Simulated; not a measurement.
Theory: DFT PBE, scalar-relativistic, plane waves, PAW. Settings: cutoff 420 eV, Γ-centred meshes spaced at most about 0.3 Å⁻¹ (2π included), Gaussian smearing. No spin polarisation.

These are static total energies at zero pressure.

Two relaxed structures of MgZn₂O₃:

A.

```
CELL_PARAMETERS angstrom
3.26763 0.00000 0.00000
-1.63382 2.82985 0.00000
0.00000 0.00000 7.96585
ATOMIC_POSITIONS crystal
Mg 0.00000 0.00000 0.99714
Zn 0.66667 0.33333 0.66853
Zn 0.33333 0.66667 0.33331
O 0.66667 0.33333 0.91939
O 0.33333 0.66667 0.58408
O 0.00000 0.00000 0.24756
```

B.

```
CELL_PARAMETERS angstrom
4.92358 -2.84268 0.00000
4.92358 2.84268 0.00000
0.00000 0.00000 5.26207
ATOMIC_POSITIONS crystal
Mg 0.66855 0.33145 0.49888
Mg 0.33145 0.66855 0.99888
Zn 0.66540 0.00131 0.00153
Zn 0.00131 0.66540 0.50153
Zn 0.33460 0.99869 0.50153
Zn 0.99869 0.33460 0.00153
O 0.66782 0.00078 0.61904
O 0.00078 0.66782 0.11904
O 0.33218 0.99922 0.11904
O 0.99922 0.33218 0.61904
O 0.66280 0.33720 0.11997
O 0.33720 0.66280 0.61997
```

Question: Which is lower in energy, and by how much?

Answer: B is lower, by 15 meV/atom. A has Mg and Zn ordered on zinc blende sites, space group P3m1 (No. 156), 12.3 Å³/atom and a gap of 1.24 eV on its mesh; B has Mg and Zn ordered on wurtzite sites, space group Cmc2_1 (No. 36), 12.3 Å³/atom and a gap of 1.62 eV. In A, Mg has 4 O at 1.99 Å; Zn on its first site has 4 O at 2.00 Å; O on its first site is surrounded by 3 Mg at 1.99 Å and 1 Zn at 2.00 Å; 3 more sites not described. In B, around Mg lie 4 O at 1.99 Å; Zn has 4 O at 2.00–2.01 Å; O on a site of symmetry 1 has 1 Mg at 1.99 Å and 3 Zn at 2.00–2.01 Å; 1 more site not described. Both come from invented guesses. Shaken at random and relaxed again, A came back.

Kohn–Sham gaps at this level usually fall short of measured ones. Cells without such a test can be saddle points.
